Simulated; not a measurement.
Computed with DFT PBE, scalar-relativistic, plane waves, PAW. All cells share a 420 eV cutoff and Γ-centred k meshes spaced at most about 0.3 Å⁻¹ (about 0.25 or finer for metals, 2π included). No spin polarisation.

All energies are static (0 K, no zero-point motion).

Two forms of SiGe₃Pt were relaxed alike.

A. Space group P3m1 (No. 156), trigonal, a = 4.058 Å, c = 7.634 Å. Around Si lie 4 Ge at 2.46 Å; around Ge on its first site lie 3 Si at 2.46 Å and 1 Ge at 2.56 Å; Ge on its second site is surrounded by 3 Pt at 2.52 Å, 1 Ge at 2.56 Å and 3 Ge at 3.00 Å; Ge on its third site is surrounded by 1 Si at 2.46 Å, 3 Pt at 2.53 Å and 3 Ge at 3.00 Å; Pt is surrounded by 6 Ge at 2.52–2.53 Å.

B. Space group P6_3/mmc (No. 194), hexagonal, a = 4.130 Å, c = 14.670 Å. Si has 6 Ge at 2.65 Å; Ge on a site of symmetry 3m is surrounded by 1 Pt at 2.52 Å and 3 Si at 2.65 Å; Ge on a site of symmetry -6m2 has 3 Pt at 2.38 Å; Pt is surrounded by 5 Ge at 2.38–2.52 Å.

Question: Which would you expect to be lower, and how large is the difference?

Answer: A is lower, by 156 meV/atom. A has space group P3m1 (No. 156), 21.8 Å³/atom and no gap on its mesh; B has space group P6_3/mmc (No. 194), 21.7 Å³/atom and no gap. Counting Ge atoms around Pt and Si (those within 1.25 times the shortest such distance or 1.15 times the sum of covalent radii), A has Si 4, Pt 6 and B has Si 6, Pt 5. A holds Ge–Ge pairs (shortest 2.56 Å); in B the shortest Ge–Ge distance is 3.31 Å. Both come from invented guesses.

These runs have no spin–orbit coupling, which can matter for Pt. Cells relaxed within their symmetry can be saddle points.
